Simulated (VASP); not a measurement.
The system is VSe.

```xyz
4
Lattice="3.3195 3.3195 0.0000 -3.3195 3.3195 0.0000 0.0000 0.0000 3.3195" Properties=species:S:1:pos:R:3 pbc="T T T"
V     0.0000    0.0000    0.0000
V     0.0000    3.3195    0.0000
Se    1.6598    1.6598    1.6598
Se   -1.6598    1.6598    1.6598
```

The cell comes from a database or a generator and needn't be the stable form of this composition.

Base run:

| Quantity | Value |
| --- | --- |
| Program | VASP 6.6.1 |
| Functional | PBE |
| Potentials or basis | VASP PAW PBE potentials, release 64 (V_sv, Se) |
| Cutoff | 520 eV |
| k mesh | 4 × 4 × 6 |
| Occupations | gaussian, width 0.05 eV |
| Spin | collinear spin, ferrimagnetic start |
| Starting moments | [2.0, -1.0, 0.0, 0.0] μB |
| Hubbard terms | V d U = 2 eV |

Its results: band gap on the k mesh none (metal or under the smearing width); pressure -4.2 GPa; net moment 0.00 μB per cell; site moments V +2.62, -2.62; Se -0.00 μB.

The run is repeated on the same cell with these changes: hubbard terms from V d U = 2 eV to V d U = 4 eV; further incar settings from ALGO = Normal; EDIFF = 1e-06 to ALGO = Fast; EDIFF = 1e-06; NBANDS = 31. What comes out?

Band gap on the k mesh none (metal or under the smearing width); pressure 0.2 GPa; net moment 0.06 μB per cell; site moments V +2.79, -2.75; Se +0.01 μB.

Not every run made on this cell is shown here.

Of two timed runs behind this (PBE+U single point; inputs of 4 atoms), the shorter needed 2.5 min of wall time and the longer 3.2 min, on one MPI rank of Intel Xeon Platinum 8259CL (Skylake/Cascade Lake). Launch command: `mpirun -np 1 vasp_std > vasp.out`. The hosts were shared, so the times are rough.
